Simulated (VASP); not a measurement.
## HgO in VASP 6.6.1, single-point calculation

INCAR

```
LCHARG = .FALSE.
ENCUT = 520
SIGMA = 0.02
LREAL = .FALSE.
IBRION = -1
LWAVE = .FALSE.
BMIX = 3
PREC = Accurate
NSW = 0
ISMEAR = -1
LASPH = .TRUE.
NBANDS = 16
ISIF = 2
NELM = 73
GGA = CA
EDIFF = 1E-7
```

KPOINTS

```
KPOINTS created by Atomic Simulation Environment
0
Gamma
2 2 2
0 0 0
```

POSCAR

```
Hg O
 1.0000000000000000
     0.0000000000000000    2.4283474791087816    2.4283474791087816
     2.4283474791087816    0.0000000000000000    2.4283474791087816
     2.4283474791087816    2.4283474791087816    0.0000000000000000
 Hg  O
   1   1
Cartesian
 -0.0000000000000000 -0.0000000000000000  0.0000000000000000
  2.4283474791087816  2.4283474791087816  2.4283474791087816
```

The recommended LDA PAW datasets give the neutral cell 18 valence electrons.

Command

```
mpirun -np 1 vasp_std
```

OSZICAR

```
N       E                     dE             d eps       ncg     rms          rms(c)
DAV:   1     0.124810655583E+03    0.12481E+03   -0.97107E+03    96   0.109E+03
DAV:   2    -0.406602809861E+01   -0.12888E+03   -0.11567E+03    96   0.284E+02
DAV:   3    -0.799548355191E+01   -0.39295E+01   -0.39049E+01   128   0.531E+01
DAV:   4    -0.800424593403E+01   -0.87624E-02   -0.87620E-02   128   0.257E+00
DAV:   5    -0.800426547568E+01   -0.19542E-04   -0.19542E-04   120   0.112E-01    0.116E+01
DAV:   6    -0.642048725826E+01    0.15838E+01   -0.15216E+00   104   0.143E+01    0.843E+00
DAV:   7    -0.609701719663E+01    0.32347E+00   -0.69392E-01    96   0.748E+00    0.470E+00
DAV:   8    -0.598888667564E+01    0.10813E+00   -0.90427E-02    96   0.305E+00    0.129E+00
DAV:   9    -0.598652832600E+01    0.23583E-02   -0.13478E-02   104   0.109E+00    0.515E-01
DAV:  10    -0.598271741710E+01    0.38109E-02   -0.64049E-03    96   0.713E-01    0.107E-01
DAV:  11    -0.598279276227E+01   -0.75345E-04   -0.18449E-04   120   0.118E-01    0.870E-02
DAV:  12    -0.598279375932E+01   -0.99705E-06   -0.73530E-05    96   0.883E-02    0.386E-02
DAV:  13    -0.598279318426E+01    0.57506E-06   -0.52048E-06   112   0.252E-02    0.225E-02
DAV:  14    -0.598279310355E+01    0.80704E-07   -0.10960E-06    96   0.873E-03    0.304E-03
DAV:  15    -0.598279313938E+01   -0.35831E-07   -0.56134E-08    80   0.219E-03
   1 F= -.59827931E+01 E0= -.59752574E+01  d E =-.150714E-01
```

From OUTCAR

```
k-points           NKPTS =      3   k-points in BZ     NKDIM =      3   number of bands    NBANDS=     16

   NELECT =      18.0000    total number of electrons

   dimension x,y,z NGX =    28 NGY =   28 NGZ =   28
   dimension x,y,z NGXF=    56 NGYF=   56 NGZF=   56

  energy-cutoff  :      520.00
  volume of cell :       28.64
      direct lattice vectors                 reciprocal lattice vectors
     0.000000000  2.428347479  2.428347479    -0.205901340  0.205901340  0.205901340
     2.428347479  0.000000000  2.428347479     0.205901340 -0.205901340  0.205901340
     2.428347479  2.428347479  0.000000000     0.205901340  0.205901340 -0.205901340

 k-points in reciprocal lattice and weights: KPOINTS created by Atomic Simulation Env
   0.00000000  0.00000000  0.00000000       0.125
   0.50000000  0.00000000  0.00000000       0.500
   0.50000000  0.50000000  0.00000000       0.375

 E-fermi :   2.7416

 k-point     1 :       0.0000    0.0000    0.0000
  band No.  band energies     occupation
      1     -14.7351      2.00000
      2      -3.5435      2.00000
      3      -3.5435      2.00000
      4      -3.5435      2.00000
      5      -3.1371      2.00000
      6      -3.1371      2.00000
      7      -0.2480      2.00000
      8       0.8269      2.00000
      9       0.8269      2.00000
     10       0.8269      2.00000
     11      15.7662      0.00000
     12      18.7076      0.00000
     13      18.7076      0.00000
     14      18.7076      0.00000
     15      19.3674      0.00000
     16      19.3674      0.00000

 k-point     2 :       0.5000    0.0000    0.0000
  band No.  band energies     occupation
      1     -13.8816      2.00000
      2      -5.2452      2.00000
      3      -4.3564      2.00000
      4      -4.3564      2.00000
      5      -2.7887      2.00000
      6      -2.7887      2.00000
      7      -1.3730      2.00000
      8       2.7027      1.75000
      9       2.7027      1.75000
     10       5.7961      0.00000
     11       7.3311      0.00000
     12      12.9130      0.00000
     13      12.9130      0.00000
     14      18.6801      0.00000
     15      21.4486      0.00000
     16      23.7920      0.00000

 k-point     3 :       0.5000    0.5000    0.0000
  band No.  band energies     occupation
      1     -14.0752      2.00000
      2      -4.1632      2.00000
      3      -2.7692      2.00000
      4      -2.5874      2.00000
      5      -2.5874      2.00000
      6      -2.3747      2.00000
      7      -2.0296      2.00000
      8      -0.0979      2.00000
      9      -0.0979      2.00000
     10       2.9987      0.00001
     11       9.7220      0.00000
     12      13.9507      0.00000
     13      14.1191      0.00000
     14      14.1191      0.00000
     15      24.2087      0.00000
     16      25.5724      0.00000

  Total        0.1955787      0.1955787      0.1955787      0.0000000      0.0000000     -0.0000000
  in kB       10.9413172     10.9413172     10.9413172      0.0000000      0.0000000     -0.0000000
  external PRESSURE =      10.9413172 kB  Pullay stress =       0.0000000 kB

 POSITION                                       TOTAL-FORCE (eV/Angst)
 -----------------------------------------------------------------------------------
      0.00000      0.00000      0.00000         0.000000      0.000000     -0.000000
      2.42835      2.42835      2.42835        -0.000000     -0.000000      0.000000
 -----------------------------------------------------------------------------------
    total drift:                                0.000000      0.000000      0.000000

  FREE ENERGIE OF THE ION-ELECTRON SYSTEM (eV)
  ---------------------------------------------------
  free  energy   TOTEN  =        -5.9827931394 eV

  energy  without entropy=       -5.9677217130  energy(sigma->0) =       -5.97525743
```

It converged. Results: gap between bands v and c on the k mesh -1.88 eV (bands overlap: a metal); least direct gap on the k mesh 0.00 eV; pressure 1.1 GPa. Band v is the last that the valence electrons fill when counted band by band, and c is the next.

These settings aren't sound, so the numbers aren't properties of the crystal.

On sound settings LDA gives a gap of -1.98 eV on its mesh and a pressure of -5.0 GPa for the intended cell.

The run took about 3.2 s on one core of a shared host (Intel Xeon Platinum 8488C) and held 0.14 GiB at most.
